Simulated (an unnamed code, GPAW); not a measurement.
# Ballistic transport through an Ir chain with a Sn atom bridging one bond, from relaxation to T(E), part 3 of 4

How well does an Ir chain with a Sn atom bridging one bond conduct once its atoms have relaxed, and how much do cheaper levels lose?

GPAW 26.7.0 and the unnamed code; unnamed-code plane waves; relaxation of the junction with the lead ends held; PAW set soft_1 (the session's first sound run).

So far, transmission at the Fermi level (one spin): step 3 (plane waves, PBE) 3.28. Also conductance of the perfect lead (G₀): step 3 5.80.

## 4. Double-zeta polarised basis

The script solves lead and junction separately, takes H and S in the orbital basis, and joins semi-infinite leads through their self-energies; the dzp basis is the working standard.

This step: GPAW LCAO, PAW setups; Landauer transmission from Green's functions with principal layers (ASE), zero bias (GPAW 26.7.0).

run.py

```python
import json
import numpy as np
from ase import Atoms
from ase.transport.calculators import TransportCalculator
from gpaw import GPAW, FermiDirac
from gpaw.lcao.tools import get_lcao_hamiltonian
from scipy.linalg import eigh

# The junction with lead layers at both ends, along the third cell vector
device = Atoms(
    ['Ir', 'Ir', 'Ir', 'Ir', 'Ir', 'Ir', 'Ir', 'Ir', 'Sn', 'Ir', 'Ir', 'Ir', 'Ir', 'Ir', 'Ir', 'Ir', 'Ir'],
    positions=[
        [4.50000, 4.50000, 1.15000],
        [4.50000, 4.50000, 3.45000],
        [4.50000, 4.50000, 5.75000],
        [4.50000, 4.50000, 8.05000],
        [4.50000, 4.50000, 10.35000],
        [4.50000, 4.50000, 12.65000],
        [5.02793, 5.02699, 14.88952],
        [4.57951, 4.58125, 17.20596],
        [6.16117, 6.15388, 18.49998],
        [4.57997, 4.58104, 19.79244],
        [5.02629, 5.02553, 22.11020],
        [4.50000, 4.50000, 24.35000],
        [4.50000, 4.50000, 26.65000],
        [4.50000, 4.50000, 28.95000],
        [4.50000, 4.50000, 31.25000],
        [4.50000, 4.50000, 33.55000],
        [4.50000, 4.50000, 35.85000]],
    cell=[[9.0, 0.0, 0.0], [0.0, 9.0, 0.0], [0.0, 0.0, 37.0]],
    pbc=True)

# One principal layer of the lead: the first 5 atoms of the device
lead = Atoms(
    ['Ir', 'Ir', 'Ir', 'Ir', 'Ir'],
    positions=[
        [4.50000, 4.50000, 1.15000],
        [4.50000, 4.50000, 3.45000],
        [4.50000, 4.50000, 5.75000],
        [4.50000, 4.50000, 8.05000],
        [4.50000, 4.50000, 10.35000]],
    cell=[[9.0, 0.0, 0.0], [0.0, 9.0, 0.0], [0.0, 0.0, 11.5]],
    pbc=True)

settings = dict(mode='lcao', basis='dzp', xc='PBE', h=0.2,
                occupations=FermiDirac(0.1), maxiter=250,
                mixer=dict(beta=0.1, nmaxold=8, weight=100.0),
                convergence=dict(density=0.0001))
energies = np.arange(-2, 2 + 1e-9, 0.025)
eta = 0.0001
n1, n2 = 1, 1
# k and -k transmit alike, so half of the mesh across the current serves
mesh = [(i, j) for i in range(n1) for j in range(n2) if (i, j) <= (-i % n1, -j % n2)]
weights = np.array([1 if (i, j) == (-i % n1, -j % n2) else 2 for i, j in mesh]) / (n1 * n2)


def ground_state(atoms, size, txt):
    atoms.calc = GPAW(kpts={'size': size, 'gamma': True}, symmetry={'tolerance': 1e-3}, txt=txt, **settings)
    atoms.get_potential_energy()
    return atoms.calc.get_fermi_level()


def blocks(atoms, fermi, points, nz, cells):
    """H - E_F S and S between cell 0 and the cells above it, at each point across the current."""
    kz = np.arange(nz) / nz
    calc = atoms.calc.fixed_density(kpts=[(*k, z) for k in points for z in kz], symmetry='off', txt=None)
    H, S = get_lcao_hamiltonian(calc)
    H = (H - fermi * S).reshape(len(H), len(points), nz, *S.shape[1:])
    S = S.reshape(H.shape[1:])
    phases = [np.exp(-2j * np.pi * kz * R) / nz for R in cells]
    return [(np.einsum('skzij,z->ksij', H, p), np.einsum('kzij,z->kij', S, p)) for p in phases]


def pair(a, b):
    return np.block([[a, b], [b.T.conj(), a]])


def count_channels(h, s, cells, nk=240):
    """Half the number of times that the lead's bands cross each energy, unfolded to its shortest repeat."""
    b = len(h) // cells
    bands = []
    for k in (np.arange(nk + 1) + 0.5) / nk:
        hk, sk = h[:b, :b].copy(), s[:b, :b].copy()
        for R in range(1, cells):
            phase, block = np.exp(2j * np.pi * k * R), slice(R * b, (R + 1) * b)
            hk += h[:b, block] * phase + (h[:b, block] * phase).T.conj()
            sk += s[:b, block] * phase + (s[:b, block] * phase).T.conj()
        w, u = eigh(sk)
        x = u[:, w > 1e-5] / w[w > 1e-5]**0.5  # drop near-dependent combinations
        bands.append(np.r_[eigh(x.T.conj() @ hk @ x, eigvals_only=True), [1e9] * (w <= 1e-5).sum()])
    below = np.array(bands)[:, :, None] < energies
    return (below[1:] != below[:-1]).sum((0, 1)) / 2


fermi_lead = ground_state(lead, (1, 1, 10), 'lead.txt')
fermi_device = ground_state(device, (1, 1, 2), 'device.txt')
T, channels, eigen, tail, misfit, shifts = [], [], [], 0.0, 0.0, []
for first in range(0, len(mesh), 384):
    points = [(i / n1, j / n2) for i, j in mesh[first:first + 384]]
    (H0k, S0k), (H1k, S1k), (H2k, _) = blocks(lead, fermi_lead, points, 5, range(3))
    [(Hk, Sk)] = blocks(device, fermi_device, points, 2, [0])
    tail = max(tail, abs(H2k).max())
    for H0, S0, H1, S1, H, S in zip(H0k, S0k, H1k, S1k, Hk, Sk):
        n = len(S0)
        # Shift the lead onto the potential of the device's first layer
        shift = ((H[:, 0, 0] - H0[:, 0, 0]) / S0[0, 0]).real.mean()
        shifts.append(shift)
        misfit = max(misfit, abs(H[:, :n, :n] - H0 - shift * S0).max())
        Tk, Ck, Ek = [], [], []
        for s in range(len(H)):
            t = s % len(H0)  # a lead without moments serves both spins
            h1, s1 = pair(H0[t] + shift * S0, H1[t] + shift * S1), pair(S0, S1)
            leads = dict(h1=h1, s1=s1, energies=energies, eta=eta, eta1=eta, eta2=eta)
            calc = TransportCalculator(h=H[s], s=S, eigenchannels=3, **leads)
            Tk.append(calc.get_transmission())
            Ek.append(np.sort(calc.eigenchannels_ne, axis=0)[::-1])
            Ck.append(count_channels(h1, s1, 10))
        T.append(Tk)
        channels.append(Ck)
        eigen.append(Ek)
T, channels = np.array(T), np.array(channels)
mean, open_channels = np.einsum('kse,k->se', T, weights), np.einsum('kse,k->se', channels, weights)

print(f'basis functions: device {len(S)}, principal layer {n}')
print(f'Fermi level: lead {fermi_lead:.4f} eV, device {fermi_device:.4f} eV; lead shifted by {np.mean(shifts):.4f} eV')
print(f'largest coupling past the next layer {tail:.2e} eV, largest misfit of the first layer {misfit:.3f} eV')
print('  E-E_F (eV)   ' + 'T (one spin)  channels')
for e, t, c in zip(energies, mean.T, open_channels.T):
    print(f'{e:10.3f}  ', *[f'{x:11.4e}' for x in t], *[f'{x:9.4f}' for x in c])

kT = 8.617333e-5 * 300
fine = np.linspace(energies[0], energies[-1], 4001)
both = np.exp(np.interp(fine, energies, np.log(np.maximum(mean.sum(0) * 2 / len(mean), 1e-30))))
fermi = lambda mu: 1 / (1 + np.exp(np.clip((fine - mu) / kT, -200, 200)))
slope = fermi(0) * (1 - fermi(0)) / kT
G = np.trapezoid(both * slope, fine) / 2
seebeck = -np.trapezoid(both * slope * fine, fine) / (2 * G * 300) * 1e6
print(f'conductance at 300 K: {G:.5g} G0 a cell; thermopower {seebeck:.4g} uV/K')
bias = [0.1, 0.2, 0.5, 1.0, 1.5, 2.0]
current = [38.74 * np.trapezoid(both * (fermi(V / 2) - fermi(-V / 2)), fine) for V in bias]
for V, I in zip(bias, current):
    print(f'current from the zero-bias T(E) at {V} V: {I:.5g} uA')
zero = abs(energies).argmin()
json.dump(dict(energies=energies.tolist(), T=mean.tolist(), channels=open_channels.tolist(), G=G, seebeck=seebeck,
               bias=bias, current=current, tail=tail, misfit=misfit, shift=np.mean(shifts), n_device=len(S), n_lead=n,
               fermi=[fermi_lead, fermi_device], energy=device.get_potential_energy(),
               moments=device.get_magnetic_moments().tolist(), mesh=mesh, weights=weights.tolist(),
               T_k=T[:, :, zero].tolist(), eigen=np.array(eigen[0]).tolist()), open('result.json', 'w'))
```

Started as:

```
$ OMP_NUM_THREADS=1 OPENBLAS_NUM_THREADS=1 python run.py
```

Numbers of over 12 decimals in the logs are rounded to 6 here.

The program printed:

```text
basis functions: device 455, principal layer 135
Fermi level: lead -3.8817 eV, device -3.6867 eV; lead shifted by -0.0031 eV
largest coupling past the next layer 1.48e-06 eV, largest misfit of the first layer 0.081 eV
  E-E_F (eV)   T (one spin)  [channel counts left out]
    -2.000    2.9226e+00
    -1.975    3.0244e+00
    -1.950    3.1433e+00
    -1.925    3.2478e+00
    -1.900    3.3173e+00
    -1.875    3.3629e+00
    -1.850    3.3460e+00
    -1.825    3.3249e+00
    -1.800    3.2901e+00
    -1.775    3.2465e+00
    -1.750    3.1970e+00
    -1.725    3.1430e+00
    -1.700    3.0862e+00
    -1.675    3.0279e+00
    -1.650    2.9698e+00
    -1.625    2.9139e+00
[...]
1.825    8.0429e-01
     1.850    7.8822e-01
     1.875    7.6957e-01
     1.900    7.4334e-01
     1.925    6.8868e-01
     1.950    6.5472e-01
     1.975    7.0047e-01
     2.000    7.4683e-01
conductance at 300 K: 3.202 G0 a cell; thermopower 7.031 uV/K
current from the zero-bias T(E) at 0.1 V: 24.63 uA
current from the zero-bias T(E) at 0.2 V: 48.19 uA
current from the zero-bias T(E) at 0.5 V: 112.63 uA
current from the zero-bias T(E) at 1.0 V: 221.55 uA
current from the zero-bias T(E) at 1.5 V: 336.66 uA
current from the zero-bias T(E) at 2.0 V: 429.88 uA
```

This step gave:

```
conductance                                    : 3.202 G₀
largest coupling past the next principal layer : 1.48e-6 eV
largest misfit of the first principal layer    : 0.08144 eV
shift that aligns the lead                     : -0.003123 eV
basis functions of the junction                : 455
basis functions of a principal layer           : 135
transmission at the Fermi level (one spin)     : 3.254
```

One spin. The transmission, zone mean by energy, zero at the Fermi level:

| energy (eV) | transmission, zone mean |
| --- | --- |
| -2.000 | 2.92 |
| -1.900 | 3.32 |
| -1.875 | 3.36 |
| -1.800 | 3.29 |
| -1.700 | 3.09 |
| -1.600 | 2.86 |
| -1.500 | 2.74 |
| -1.400 | 2.71 |
| -1.300 | 2.93 |
| -1.200 | 3.34 |
| -1.175 | 3.36 |
| -1.100 | 3.13 |
| -1.000 | 2.97 |
| -0.900 | 3.43 |
| -0.800 | 3.98 |
| -0.700 | 4.17 |
| -0.600 | 4.10 |
| -0.500 | 3.90 |
| -0.400 | 3.64 |
| -0.300 | 3.47 |
| -0.200 | 3.38 |
| -0.100 | 3.34 |
| 0.000 | 3.25 |
| 0.100 | 2.31 |
| 0.200 | 2.02 |
| 0.300 | 1.97 |
| 0.400 | 2.01 |
| 0.500 | 2.03 |
| 0.600 | 1.95 |
| 0.700 | 1.76 |
| 0.800 | 1.45 |
| 0.900 | 1.07 |
| 1.000 | 1.14 |
| 1.100 | 1.19 |
| 1.200 | 1.24 |
| 1.300 | 1.30 |
| 1.400 | 1.41 |
| 1.500 | 1.67 |
| 1.575 | 1.83 |
| 1.600 | 1.71 |
| 1.700 | 0.975 |
| 1.800 | 0.821 |
| 1.900 | 0.743 |
| 2.000 | 0.747 |

Not self-consistent under bias; the bias window is split evenly. Current through one cell, from the zero-bias transmission against bias:

| bias (V) | current through one cell, from the zero-bias transmission (μA) |
| --- | --- |
| 0.100 | 24.6 |
| 0.200 | 48.2 |
| 0.500 | 113 |
| 1.000 | 222 |
| 1.500 | 337 |
| 2.000 | 430 |

The transmission of the three most open eigenchannels by energy, zero at the Fermi level:

| energy (eV) | channel 1 | channel 2 | channel 3 |
| --- | --- | --- | --- |
| -2.000 | 0.992 | 0.833 | 0.742 |
| -1.900 | 0.963 | 0.852 | 0.806 |
| -1.800 | 0.993 | 0.882 | 0.840 |
| -1.700 | 0.995 | 0.859 | 0.714 |
| -1.600 | 0.987 | 0.873 | 0.536 |
| -1.500 | 0.993 | 0.893 | 0.631 |
| -1.400 | 0.983 | 0.927 | 0.737 |
| -1.300 | 0.981 | 0.971 | 0.798 |
| -1.200 | 0.993 | 0.976 | 0.882 |
| -1.100 | 0.984 | 0.893 | 0.532 |
| -1.000 | 0.978 | 0.851 | 0.455 |
| -0.900 | 0.968 | 0.816 | 0.589 |
| -0.800 | 0.986 | 0.863 | 0.788 |
| -0.700 | 0.992 | 0.984 | 0.832 |
| -0.600 | 0.996 | 0.927 | 0.857 |
| -0.500 | 0.977 | 0.902 | 0.833 |
| -0.400 | 0.959 | 0.939 | 0.782 |
| -0.300 | 0.985 | 0.944 | 0.776 |
| -0.200 | 0.989 | 0.950 | 0.776 |
| -0.100 | 0.983 | 0.957 | 0.785 |
| 0.000 | 0.966 | 0.948 | 0.793 |
| 0.100 | 0.973 | 0.499 | 0.475 |
| 0.200 | 0.662 | 0.651 | 0.558 |
| 0.300 | 0.710 | 0.684 | 0.518 |
| 0.400 | 0.863 | 0.691 | 0.427 |
| 0.500 | 0.972 | 0.686 | 0.350 |
| 0.600 | 0.995 | 0.662 | 0.279 |
| 0.700 | 0.932 | 0.607 | 0.213 |
| 0.800 | 0.822 | 0.488 | 0.141 |
| 0.900 | 0.705 | 0.321 | 0.0422 |
| 1.000 | 0.608 | 0.501 | 0.0297 |
| 1.100 | 0.632 | 0.539 | 0.0228 |
| 1.200 | 0.722 | 0.503 | 0.0183 |
| 1.300 | 0.779 | 0.509 | 0.0148 |
| 1.400 | 0.815 | 0.588 | 0.0120 |
| 1.500 | 0.833 | 0.825 | 0.00954 |
| 1.600 | 0.860 | 0.838 | 0.00716 |
| 1.700 | 0.831 | 0.140 | 0.00475 |
| 1.800 | 0.807 | 0.0111 | 0.00234 |
| 1.900 | 0.743 | 3.7e-4 | 1.0e-4 |
| 2.000 | 0.747 | 2.1e-7 | 5.8e-12 |

At the Fermi level T is 3.25 against 3.28 in plane waves. Couplings past the next layer reach 1.5e-6 eV, small enough to drop; the matrix elements of the cell's first layer differ from the bulk lead's by up to 0.081 eV. That layer keeps its own values in the calculation, and only beyond it is the lead taken as perfect. The Fermi levels of lead and junction count from different zeros of potential, one for each periodic cell; with both set to zero, the small remaining shift is what aligns them. Without spin-orbit coupling, which is large for these atoms, channel counts and T are those of the scalar-relativistic bands. By hand: G = 3.202 × 77.48 μS = 248 μS, a resistance of 4.03 kΩ; at 0.1 V a linear junction would pass 24.8 μA, and the integral over the bias window gives 24.6 μA.

## 5. Single-zeta polarised basis

The second zeta is dropped, the polarisation orbitals stay.

run.py, as its differences from that of step 4:

```diff
@@ -44,3 +44,3 @@
 
-settings = dict(mode='lcao', basis='dzp', xc='PBE', h=0.2,
+settings = dict(mode='lcao', basis='szp(dzp)', xc='PBE', h=0.2,
                 occupations=FermiDirac(0.1), maxiter=250,
```

The program printed:

```text
basis functions: device 254, principal layer 75
Fermi level: lead -3.5970 eV, device -3.4244 eV; lead shifted by 0.0009 eV
largest coupling past the next layer 1.48e-06 eV, largest misfit of the first layer 0.068 eV
  E-E_F (eV)   T (one spin)  [channel counts left out]
    -2.000    3.1970e+00
    -1.975    3.2308e+00
    -1.950    3.2527e+00
[...]
1.975    9.0702e-01
     2.000    9.5240e-01
conductance at 300 K: 3.1884 G0 a cell; thermopower 6.211 uV/K
current from the zero-bias T(E) at 0.1 V: 24.551 uA
current from the zero-bias T(E) at 0.2 V: 48.116 uA
current from the zero-bias T(E) at 0.5 V: 111.67 uA
current from the zero-bias T(E) at 1.0 V: 219.28 uA
current from the zero-bias T(E) at 1.5 V: 332.26 uA
current from the zero-bias T(E) at 2.0 V: 421.4 uA
```

This step gave:

- conductance: 3.188 G₀
- largest misfit of the first principal layer: 0.06817 eV
- shift that aligns the lead: 8.98e-4 eV
- basis functions of the junction: 254
- basis functions of a principal layer: 75
- transmission at the Fermi level (one spin): 3.230

The conductance, 3.19 G₀, lies 0.4 % below that of the dzp run.

## 6. GPAW, sz: basis = "sz(dzp)"

The minimal basis is the cheapest rung: no second zeta and no polarisation.

run.py, as its differences from that of step 5:

```diff
@@ -44,3 +44,3 @@
 
-settings = dict(mode='lcao', basis='szp(dzp)', xc='PBE', h=0.2,
+settings = dict(mode='lcao', basis='sz(dzp)', xc='PBE', h=0.2,
                 occupations=FermiDirac(0.1), maxiter=250,
```

The program printed:

```text
basis functions: device 201, principal layer 60
Fermi level: lead -3.6006 eV, device -3.4224 eV; lead shifted by 0.0020 eV
largest coupling past the next layer 1.47e-06 eV, largest misfit of the first layer 0.035 eV
  E-E_F (eV)   T (one spin)  [channel counts left out]
    -2.000    3.1599e+00
    -1.975    3.1577e+00
    -1.950    3.1484e+00
[...]
1.975    9.0233e-01
     2.000    9.5034e-01
conductance at 300 K: 3.1566 G0 a cell; thermopower 6.019 uV/K
current from the zero-bias T(E) at 0.1 V: 24.317 uA
current from the zero-bias T(E) at 0.2 V: 47.697 uA
current from the zero-bias T(E) at 0.5 V: 110.36 uA
current from the zero-bias T(E) at 1.0 V: 217.13 uA
current from the zero-bias T(E) at 1.5 V: 328.45 uA
current from the zero-bias T(E) at 2.0 V: 415.92 uA
```

Numbers from this step:

```yaml
conductance: 3.157 G₀
largest_coupling_past_the_next_principal_layer: 1.47e-6 eV
largest_misfit_of_the_first_principal_layer: 0.03454 eV
shift_that_aligns_the_lead: 0.001965 eV
basis_functions_of_the_junction: 201
basis_functions_of_a_principal_layer: 60
transmission_at_the_fermi_level_one_spin: 3.194
```

One spin. Table of transmission, zone mean by energy, zero at the Fermi level:

| energy (eV) | transmission, zone mean |
| --- | --- |
| -2.000 | 3.16 |
| -1.800 | 3.00 |
| -1.600 | 2.77 |
| -1.400 | 2.63 |
| -1.200 | 3.07 |
| -1.000 | 2.63 |
| -0.800 | 3.64 |
| -0.625 | 4.06 |
| -0.600 | 4.05 |
| -0.400 | 3.68 |
| -0.200 | 3.34 |
| 0.000 | 3.19 |
| 0.200 | 1.85 |
| 0.400 | 1.89 |
| 0.600 | 1.86 |
| 0.800 | 1.23 |
| 1.000 | 1.32 |
| 1.200 | 1.47 |
| 1.375 | 1.82 |
| 1.400 | 1.76 |
| 1.600 | 0.871 |
| 1.800 | 0.844 |
| 2.000 | 0.950 |

The conductance, 3.16 G₀, lies 1.4 % below that of the dzp run.

## 7. revPBE in the dzp basis: xc = "revPBE"

Back in the dzp basis, the functional changes from PBE to revPBE, to set the spread between functionals beside that between bases.

run.py, as its differences from that of step 6:

```diff
@@ -44,3 +44,3 @@
 
-settings = dict(mode='lcao', basis='sz(dzp)', xc='PBE', h=0.2,
+settings = dict(mode='lcao', basis='dzp', xc='revPBE', h=0.2,
                 occupations=FermiDirac(0.1), maxiter=250,
```

The program printed:

```text
basis functions: device 455, principal layer 135
Fermi level: lead -3.7953 eV, device -3.5994 eV; lead shifted by -0.0032 eV
largest coupling past the next layer 1.47e-06 eV, largest misfit of the first layer 0.083 eV
  E-E_F (eV)   T (one spin)  [channel counts left out]
    -2.000    2.9134e+00
    -1.975    2.9778e+00
    -1.950    3.0921e+00
[...]
1.975    6.8088e-01
     2.000    7.2505e-01
conductance at 300 K: 3.1933 G0 a cell; thermopower 7.281 uV/K
current from the zero-bias T(E) at 0.1 V: 24.555 uA
current from the zero-bias T(E) at 0.2 V: 48.034 uA
current from the zero-bias T(E) at 0.5 V: 112.36 uA
current from the zero-bias T(E) at 1.0 V: 220.93 uA
current from the zero-bias T(E) at 1.5 V: 335.9 uA
current from the zero-bias T(E) at 2.0 V: 429.34 uA
```

This step gave:

```
conductance                                 : 3.193 G₀
largest misfit of the first principal layer : 0.08321 eV
shift that aligns the lead                  : -0.003176 eV
basis functions of the junction             : 455
basis functions of a principal layer        : 135
transmission at the Fermi level (one spin)  : 3.248
```

The conductance, 3.19 G₀, lies 0.3 % below that of the dzp run.

## 8. Without the relaxation: geometry = "as built"

The dzp basis with PBE on the structure as first built shows what the relaxation was worth.

run.py, as its differences from that of step 7:

```diff
@@ -18,7 +18,7 @@
         [4.50000, 4.50000, 12.65000],
-        [5.02793, 5.02699, 14.88952],
-        [4.57951, 4.58125, 17.20596],
-        [6.16117, 6.15388, 18.49998],
-        [4.57997, 4.58104, 19.79244],
-        [5.02629, 5.02553, 22.11020],
+        [4.50000, 4.50000, 14.95000],
+        [4.50000, 4.50000, 17.25000],
+        [6.66899, 4.50000, 18.50000],
+        [4.50000, 4.50000, 19.75000],
+        [4.50000, 4.50000, 22.05000],
         [4.50000, 4.50000, 24.35000],
@@ -44,3 +44,3 @@
 
-settings = dict(mode='lcao', basis='dzp', xc='revPBE', h=0.2,
+settings = dict(mode='lcao', basis='dzp', xc='PBE', h=0.2,
                 occupations=FermiDirac(0.1), maxiter=250,
```

The program printed:

```text
basis functions: device 455, principal layer 135
Fermi level: lead -3.8817 eV, device -3.6738 eV; lead shifted by -0.0196 eV
largest coupling past the next layer 1.48e-06 eV, largest misfit of the first layer 0.067 eV
  E-E_F (eV)   T (one spin)  [channel counts left out]
    -2.000    3.4021e+00
    -1.975    3.4845e+00
    -1.950    3.5343e+00
[...]
1.975    9.8398e-01
     2.000    9.8400e-01
conductance at 300 K: 3.9763 G0 a cell; thermopower 6.65 uV/K
current from the zero-bias T(E) at 0.1 V: 30.709 uA
current from the zero-bias T(E) at 0.2 V: 60.958 uA
current from the zero-bias T(E) at 0.5 V: 149.77 uA
current from the zero-bias T(E) at 1.0 V: 293.52 uA
current from the zero-bias T(E) at 1.5 V: 437.51 uA
current from the zero-bias T(E) at 2.0 V: 585.61 uA
```

This step gave:

```
conductance                                    : 3.976 G₀
largest coupling past the next principal layer : 1.48e-6 eV
largest misfit of the first principal layer    : 0.06713 eV
shift that aligns the lead                     : -0.01964 eV
transmission at the Fermi level (one spin)     : 4.026
```

The conductance, 3.98 G₀, lies 24 % above that of the dzp run.

## 9. All levels side by side

Times are wall times on the hardware named with each run. The series side by side:

| no. | run | conductance (G₀) | time | memory (GiB) |
| --- | --- | --- | --- | --- |
| 1 | pw PBE | 3.191 | 1.8 min | 4.8 |
| 2 | dzp | 3.202 | – | – |
| 3 | szp | 3.188 | – | – |
| 4 | sz | 3.157 | – | – |
| 5 | dzp revPBE | 3.193 | – | – |
| 6 | asbuilt | 3.976 | – | – |

(Continued in part 4 of 4.)

[Logs are printed without paths, hosts, clocks, repeated set-up lines and the standing remarks that a program may print on its own settings, such as how far it seeks lower states.]

[Hosts, paths, dates, database ids (printed as entryN), source tags and the programs' standing remarks are cut or masked in the printed files.]
